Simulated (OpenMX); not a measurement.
Runs of OpenMX 3.8.5 on MoP. The structure is tetragonal, space group P4/mmm (No. 123). Conventional cell: a = 3.519 Å, b = 3.519 Å, c = 2.541 Å, α = 90.00°, β = 90.00°, γ = 90.00°. Mo (site symmetry 4/mmm) has 4 P at 2.49 Å and 2 Mo at 2.54 Å as nearest neighbours. P (site symmetry 4/mmm) has 4 Mo at 2.49 Å and 2 P at 2.54 Å as nearest neighbours. The cell was built by a generator and needn't be a form met in nature.

| level | gap on the mesh (eV) | pressure (GPa) |
| --- | --- | --- |
| PBE+D3 | none | -0.3 |
| PBE+D3(BJ) | none | -2.8 |
| PBE+D4 | none | -2.0 |
| PBE | none | (a) |

Alike in all rows: task single point; potentials or basis OpenMX 2013 PBE set, Mo7.0-s3p2d2, P7.0-s2p2d1f1, grid cutoff 400 Ry; no spin polarisation; cell as given; k mesh 7 × 7 × 7; smearing fermi-dirac 0.05 eV.

Fill in the values left out.

(a) 3.0.

Caveats: the basis of atomic orbitals isn't converged, which shifts pressures, moduli and gaps; pairwise dispersion overbinds metals, which lowers pressure and volume (some runs).

A k mesh can miss the band edges, and the runs leave out spin-orbit coupling on Mo.

A gap of «none» marks a metal or a gap under the smearing width.

Wall times with 2 atoms in the input: PBE+D3 single point, 3.1 min; PBE+D3(BJ) single point, 3.1 min; PBE+D4 single point, 3.2 min; PBE single point, 3.4 min. They ran on one thread of Intel Xeon 6975P-C (Granite Rapids). Each time covers all that its run computed. The hosts were shared with other jobs, which can slow a run.
